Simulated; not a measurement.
Level of theory: DFT PBE, scalar-relativistic, plane waves, PAW. All cells share a 420 eV cutoff and Γ-centred k meshes spaced at most about 0.3 Å⁻¹ (about 0.25 or finer for metals, 2π included). No spin polarisation.

Temperature and zero-point effects are left out.

Two relaxed structures of Ge4S3:

A.

```
CELL_PARAMETERS angstrom
5.34027 0.00000 0.00000
0.00000 5.34027 0.00000
0.00000 0.00000 5.34027
ATOMIC_POSITIONS crystal
Ge 0.69498 0.30502 0.30502
Ge 0.30502 0.69498 0.30502
Ge 0.30502 0.30502 0.69498
Ge 0.69498 0.69498 0.69498
S 0.00000 0.00000 0.50000
S 0.50000 0.00000 0.00000
S 0.00000 0.50000 0.00000
```

B.

```
CELL_PARAMETERS angstrom
3.63458 0.00000 0.00000
0.00000 3.98675 0.00000
0.00000 0.00000 26.51720
ATOMIC_POSITIONS crystal
Ge 0.50000 0.50000 0.45555
Ge 0.00000 0.00000 0.33998
Ge 0.00000 0.50000 0.39443
Ge 0.50000 0.50000 0.69858
Ge 0.00000 0.00000 0.81431
Ge 0.50000 0.00000 0.75311
Ge 0.50000 0.50000 0.11370
Ge 0.50000 0.00000 0.05901
S 0.50000 0.00000 0.50176
S 0.50000 0.00000 0.28670
S 0.00000 0.50000 0.64550
S 0.00000 0.50000 0.86063
S 0.00000 0.50000 0.16638
S 0.00000 0.00000 0.00636
```

**Question.** Which would you expect to be lower, and how large is the difference?

**Answer.** B is lower, by 84 meV/atom. A has space group P-43m (No. 215), 21.8 Å³/atom and no gap on its mesh; B has space group Pmm2 (No. 25), 27.4 Å³/atom and no gap. Counting S atoms around Ge (those within 1.25 times the shortest such distance or 1.15 times the sum of covalent radii; the shortest distance is added where it is long for a bond; a slash parts the counts of unlike sites), A has Ge 3 and B has Ge 2/8 from 3.9 Å. B holds Ge–Ge nets (shortest 2.44 Å); in A the shortest Ge–Ge distance is 2.95 Å, near bonding range too. In A, around Ge lie 3 S at 2.53 Å and 3 Ge at 2.95 Å; around S lie 4 Ge at 2.53 Å. In B, around Ge on its first site lie 2 S at 2.34 Å and 2 Ge at 2.44 Å; around Ge on its second site lie 2 S at 2.30 Å and 2 Ge at 2.46 Å; S on its first site has 2 Ge at 2.34 Å; 11 more sites not described. Both come from invented guesses.

No dispersion correction is applied, so the spacing and binding between layers, chains or molecules are poorly described (Pmm2), and this can change margins and order among such cells. Cells relaxed within their symmetry can be saddle points.
